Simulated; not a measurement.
**Mg2ZnS3 (I4/mmm) at 2 levels of theory**

One geometry, relaxed with PBE; plane waves with PAW potentials, scalar-relativistic. No spin polarisation. Gaps are the least over mesh and band path; pressure is positive in compression.

```xyz
6
Lattice="-1.8353 1.8353 7.7878 1.8353 -1.8353 7.7878 1.8353 1.8353 -7.7878" Properties=species:S:1:pos:R:3 pbc="T T T"
Mg    0.0000    0.0000   10.3630
Mg    0.0000    0.0000    5.2126
Zn    0.0000    0.0000    0.0000
S     0.0000    0.0000    2.5665
S     0.0000    0.0000   13.0091
S     0.0000    0.0000    7.7878
```

```
level  cutoff (eV)    k mesh  gap (eV)  pressure (GPa)
  PBE          420  10×10×10      1.27             0.0
```

**Question.** What comes out on the same cell with r2SCAN?

**Answer.**
| level | cutoff (eV) | k mesh | gap (eV) | pressure (GPa) |
| --- | --- | --- | --- | --- |
| r2SCAN | 500 | 10×10×10 | 1.73 | -1.6 |

The structure comes from a generated guess; another structure or a mixture of phases may lie lower.

Wall times with 6 atoms in the input, where recorded: PBE cell relaxation, 39 s; PBE single point, 2.1 min; r2SCAN single point, 4.2 min. They ran on one thread of Arm Neoverse V1. The times give a sense of scale, and aren't a controlled comparison. The hosts were shared, and the program was a development build.
